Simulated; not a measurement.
## Lu₂SiO₅: Quadrupolar parameters

The cell is a COD entry whose atoms were relaxed with PBE, the cell held.

Space group P2_1/c (No. 14); a = 8.9870, b = 6.7060, c = 6.5951 Å, β = 104.18°.

```
site  Wyckoff  site symmetry       x       y       z
 Lu1       4e              1  0.5299  0.6226  0.2306
 Lu5       4e              1  0.1355  0.1398  0.4655
  Si       4e              1  0.2010  0.5939  0.4843
 O13       4e              1  0.1035  0.7935  0.4903
 O17       4e              1  0.2115  0.4345  0.6810
 O21       4e              1  0.3866  0.6410  0.5117
 O25       4e              1  0.1304  0.4407  0.2929
 O29       4e              1  0.3887  0.3806  0.0692
```

One atom of each set is listed.

Computed with an electronic-structure code: DFT, r2SCAN, plane waves and PAW, scalar-relativistic, 500 eV cutoff, Γ-centred 3×4×4 k-points, Fermi–Dirac smearing 0.02 eV.

C_Q = eQV_zz/h, which is 24.18 MHz for Q = 1 b and V_zz = 10²¹ V/m²; η = (V_xx − V_yy)/V_zz.

¹⁷⁶Lu: I = 7, Q = 4970 mb; ¹⁷O: I = 5/2, Q = -25.58 mb. Nuclear quadrupole moments: year-2017 set (Pyykkö).

| site | atoms | first shell | V_zz (10²¹ V/m²) | η | C_Q (MHz) |
| --- | --- | --- | --- | --- | --- |
| Lu1 | 4 | 7 O at 2.17–2.51 Å | -27.7 | 0.19 | -3331 |
| Lu5 | 4 | 7 O at 2.21–2.43 Å | -20.4 | 1.00 | -2456 |
| Si | 4 | 4 O at 1.61–1.67 Å | 2.93 | 0.90 | – |
| O13 | 4 | 1 Si at 1.61 Å, 2 Lu at 2.28–2.35 Å | 5.81 | 0.59 | -3.60 |
| O17 | 4 | 1 Si at 1.67 Å, 3 Lu at 2.21–2.43 Å | 3.80 | 0.26 | -2.35 |
| O21 | 4 | 1 Si at 1.66 Å; also 3 Lu at 2.31–2.51 Å | 3.74 | 0.68 | -2.32 |
| O25 | 4 | 1 Si at 1.63 Å, 2 Lu at 2.24–2.31 Å; also 1 Lu at 2.90 Å | 4.43 | 0.25 | -2.74 |
| O29 | 4 | 4 Lu at 2.17–2.27 Å | 1.12 | 0.70 | -0.695 |

At O13, O17 and O25 V_zz points along its shortest bond, to Si (within 12°) in each case.

Si has no stable isotope with a ground-state quadrupole moment in the table, so no C_Q is given.

The largest force is 0.3 eV/Å, so the atoms aren't at the calculated equilibrium and relaxing them would move these values. Without spin–orbit coupling the gradients at and beside Lu can be off by some per cent, at some sites by more. Where η is near 1 the sign of V_zz means little.

Timing: the run behind this (32 atoms in its input) took 69 s (wall time) on 4 threads of Intel Xeon 6975P-C (Granite Rapids). Command: `dft run input.yaml --threads 4 --pin off --max-ram 8192MiB --backend cpu --events-out ev --progress --plain --runs-dir out`. The host was shared, and the program was a development build.
